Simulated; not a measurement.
All numbers below come from DFT PBE, scalar-relativistic, plane waves, PAW. All cells share a 420 eV cutoff and Γ-centred k meshes spaced about 0.3 Å⁻¹ or finer (0.25 for metals, 2π included). No spin polarisation.

Relaxed forms of K4TeBr2:

Cell 1.

Space group P4/mmm (No. 123). a = 9.044 Å, b = 9.044 Å, c = 4.861 Å, α = 90.00°, β = 90.00°, γ = 90.00°
| atom | site | symmetry | x | y | z |
| --- | --- | --- | --- | --- | --- |
| K | 4j | m.2m | 0.2984 | 0.2984 | 0.0000 |
| Te | 1d | 4/mmm | 0.5000 | 0.5000 | 0.5000 |
| Br | 2f | mmm. | 0.5000 | 0.0000 | 0.0000 |

Cell 2.

Space group I4/mmm (No. 139). a = 6.743 Å, b = 6.743 Å, c = 14.606 Å, α = 90.00°, β = 90.00°, γ = 90.00°
| atom | site | symmetry | x | y | z |
| --- | --- | --- | --- | --- | --- |
| K | 4e | 4mm | 0.5000 | 0.5000 | 0.2720 |
| K | 4c | mmm. | 0.5000 | 0.0000 | 0.0000 |
| Te | 2a | 4/mmm | 0.0000 | 0.0000 | 0.0000 |
| Br | 4d | -4m2 | 0.5000 | 0.0000 | 0.2500 |

Cell 3.

Space group I4mm (No. 107). a = 8.361 Å, b = 8.361 Å, c = 7.914 Å, α = 90.00°, β = 90.00°, γ = 90.00°
```json
{"atom": "K", "site": "8c", "symmetry": "..m", "x": "0.2500", "y": "0.2500", "z": "0.0505"}
{"atom": "Te", "site": "2a", "symmetry": "4mm", "x": "0.0000", "y": "0.0000", "z": "0.3009"}
{"atom": "Br", "site": "4b", "symmetry": "2mm.", "x": "0.0000", "y": "0.5000", "z": "0.2995"}
```

Cell 4.

Space group Cmmm (No. 65). a = 6.283 Å, b = 17.162 Å, c = 5.921 Å, α = 90.00°, β = 90.00°, γ = 90.00°
| atom | site | symmetry | x | y | z |
| --- | --- | --- | --- | --- | --- |
| K | 4j | m2m | 0.0000 | 0.1235 | 0.5000 |
| K | 4i | m2m | 0.0000 | 0.3930 | 0.0000 |
| Te | 2a | mmm | 0.0000 | 0.0000 | 0.0000 |
| Br | 4j | m2m | 0.0000 | 0.3241 | 0.5000 |

Question: Order them by Kohn–Sham gap, widest first, and say which is lowest in energy.

Answer: Gaps on the mesh: 2.08 eV for cell 4, 1.59 eV for cell 2, 1.42 eV for cell 1, 0.96 eV for cell 3. Lowest in energy is cell 4; cell 2 lies 31 meV/atom higher, cell 3 lies 76 meV/atom higher and cell 1 lies 96 meV/atom higher. The lowest form also has the widest gap. Counting Br or Te atoms around K (for each partner element, those within 1.25 times its shortest distance or 1.15 times the sum of covalent radii, where it is the nearest in units of that sum or under 1.3; a plus sign parts groups by distance over the sum of covalent radii; a slash parts the counts of unlike sites): cell 1 (P4/mmm, 56.8 Å³/atom) has K 4; cell 2 (I4/mmm, 47.4 Å³/atom) has K 2+2/5; cell 3 (I4mm, 39.5 Å³/atom) has K 6; cell 4 (Cmmm, 45.6 Å³/atom) has K 4/5.

Gaps are read on each cell's k mesh and can be smaller between its points; Kohn–Sham gaps at this level usually fall short of measured ones. The missing spin–orbit coupling can work the other way here. These runs have no spin–orbit coupling, which can matter for Te. With atoms moved at random, cell 2 and cell 4 came back. Cell 1 and cell 3 had no clear such test and can be saddle points. Some candidate types were left out of the draw beforehand, so a known form may be missing.

Wall-clock times, where recorded: PBE cell relaxation (4 runs, 7 atoms), 95 s to 2.7 min each on one thread; PBE phonon run, 11 min on 3 threads. They ran on Intel Xeon Platinum 8488C (Sapphire Rapids). Launch command of the longest: `dft run input.yaml --threads 3 --pin off --max-ram 7680MiB --backend cpu --events-out ev --progress --plain --runs-dir out`. This isn't a like-for-like benchmark. The hosts were shared, so the times are rough. The program was a development build.
